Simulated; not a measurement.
# HfC (antiNiAs): other levels of theory at one geometry

Aim: keep the cell of HfC (antiNiAs) fixed and change the level of theory, to see how the gap and the pressure move. This structure was made by substitution into a known type, so it needn't be the compound's stable form.

Computed with an electronic-structure code (DFT at several levels, plane waves, PAW, unless a step's input says otherwise).

1 further run of the same task is left out (it didn't finish). Runs told in other sessions of the task aren't counted.

## (1) The system as given

It takes space group P6_3/mmc (No. 194, hexagonal). Conventional cell: a = 3.330 Å, b = 3.330 Å, c = 5.227 Å, α = 90.00°, β = 90.00°, γ = 120.00°. Hf (site symmetry -6m2) has 6 C at 2.32 Å in its first shell of neighbours. C (site symmetry -3m) has 6 Hf at 2.32 Å in its first shell of neighbours.

Coordinates:

```cif
data_structure
_symmetry_space_group_name_H-M 'P6_3/mmc'
_symmetry_Int_Tables_number 194
_cell_length_a 3.3299
_cell_length_b 3.3299
_cell_length_c 5.2275
_cell_angle_alpha 90.000
_cell_angle_beta 90.000
_cell_angle_gamma 120.000
_cell_volume 50.20
loop_
_atom_site_label
_atom_site_type_symbol
_atom_site_symmetry_multiplicity
_atom_site_Wyckoff_symbol
_atom_site_fract_x
_atom_site_fract_y
_atom_site_fract_z
_atom_site_occupancy
Hf1 Hf 2 c 0.33333 0.66667 0.25000 1
C1 C 2 a 0.00000 0.00000 0.00000 1
```

An earlier run at PBE left this cell at 12.550 Å³/atom and 0.01 GPa (12×12×8 mesh), a metal on this mesh.

Levels to run: PBE+SOC; r²SCAN; PBEsol; LDA. Hardware: 2 threads of Arm Neoverse V2, shared host.

## (2) PBE+SOC

input.yaml

```yaml
crystal:
  lattice:
    - [3.3299329653, 0.0, 0.0]
    - [-1.6649664827, 2.8838065409, 0.0]
    - [0.0, 0.0, 5.2274907433]
  atoms:
    - { symbol: Hf, position: [0.3333333333, 0.6666666667, 0.25] }
    - { symbol: Hf, position: [0.6666666667, 0.3333333333, 0.75] }
    - { symbol: C, position: [0.0, 0.0, 0.0] }
    - { symbol: C, position: [0.0, 0.0, 0.5] }
basis:
  ecutwfc: 420
  ecutrho_ratio: 4
kpoints:
  mp_grid: { grid: [12, 12, 8] }
hamiltonian:
  xc: pbe
scf:
  occupations: { method: gaussian, width: 0.05 }
output:
  forces: true
  stress: true
  eigenvalues: true
  populations: true
  dos: { projected: true, de: 0.02 }
  write_density: true
  write_potential: true
  elf: true
  volumetric_format: npy
magnetization:
  noncollinear: true
  spin_orbit: true
```

Launch:

```sh
dft run input.yaml --threads 2 --pin off --max-ram 2662MiB --backend cpu --events-out ev --progress --plain --runs-dir out
```

Further steps of the session: r²SCAN; PBEsol; LDA.

**Question.** What will these runs give? Wanted: for each run, pressure.

**Answer**, as computed:

| level | mesh | gap on the mesh (eV) | pressure (GPa) | time |
| --- | --- | --- | --- | --- |
| PBE | 12×12×8 | metal | 0.0 | 28 s* |
| LDA | 12×12×8 | metal | -12.0 | 4.9 s |
| PBEsol | 12×12×8 | metal | -6.7 | 5.2 s |
| PBE+SOC | 12×12×8 | metal | -0.5 | 45 s* |
| r²SCAN | 12×12×8 | metal | -2.0 | 12 s |

Times are on 2 threads of Arm Neoverse V2, shared host. * Includes bands or densities of states.

The pressure runs from -12.0 GPa (LDA) to 0.0 GPa (PBE); a negative pressure means that level wants a smaller cell, a positive one a larger cell. Every level gives a metal. Total energies of different levels have different zeros and can't be compared.
